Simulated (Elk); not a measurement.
## Turning relativity up and down in Cs (bcc type)

```xyz
1
Lattice="-2.8841 2.8841 2.8841 2.8841 -2.8841 2.8841 2.8841 2.8841 -2.8841" Properties=species:S:1:pos:R:3 pbc="T T T"
Cs    0.0000    0.0000    0.0000
```

The cell is held at a set volume and isn't relaxed, so it needn't be at zero pressure.

Level of theory: DFT with LDA, scalar-relativistic, in Elk 11.2.3 (with local patches); a Γ-centred 10×10×10 k mesh, Fermi–Dirac smearing of 0.082 eV, R·Kmax = 7.5, lmax = 8, sphere radii Cs 2.60 bohr, no spin polarisation. all-electron APW+lo with Dirac cores.

Spin–orbit coupling is left out of the bands (the Dirac cores keep it), which matters for the heavy atoms. Elk's basis wasn't converged run by run.

The speed of light is multiplied by the factor in the first column at a fixed cell: 100 is the non-relativistic limit, and factors under 1 make relativity stronger than in nature. Core levels are depths below the Fermi level (valence top where gapped); d and s states are counted within 12 eV under the Fermi level.

| c/c0 | N(EF), interpolated DOS (states/eV/atom) | Cs 4s (eV) | Cs 4p splitting (eV) | filled s in the sphere (e) | sphere electrons − Z, Cs |
| --- | --- | --- | --- | --- | --- |
| 0.8 | 1.26 | 227.6 | 23.22 | 0.04 | -2.402 |
| 1 | 1.35 | 216.4 | 13.87 | 0.04 | ? |
| 1.3 | 1.42 | 209.2 | 7.83 | 0.04 | ? |
| 5 | 1.54 | 200.3 | 0.50 | 0.04 | -2.520 |
| 100 | 1.55 | 199.7 | 0.00 | 0.04 | ? |

(1) What belongs in the row "1", column "sphere electrons − Z, Cs"?

(2) What belongs in the row "100", column "sphere electrons − Z, Cs"?

(3) What belongs in the row "1.3", column "sphere electrons − Z, Cs"?

## Answers

(1) -2.444.

(2) -2.523.

(3) -2.475.

Cost: 5 timed runs behind this took 24 to 25 s of wall time each (median 24 s), on one thread of Arm Neoverse V1. Launch command: `OMP_NUM_THREADS=1 elk`. The hosts were shared with other jobs.
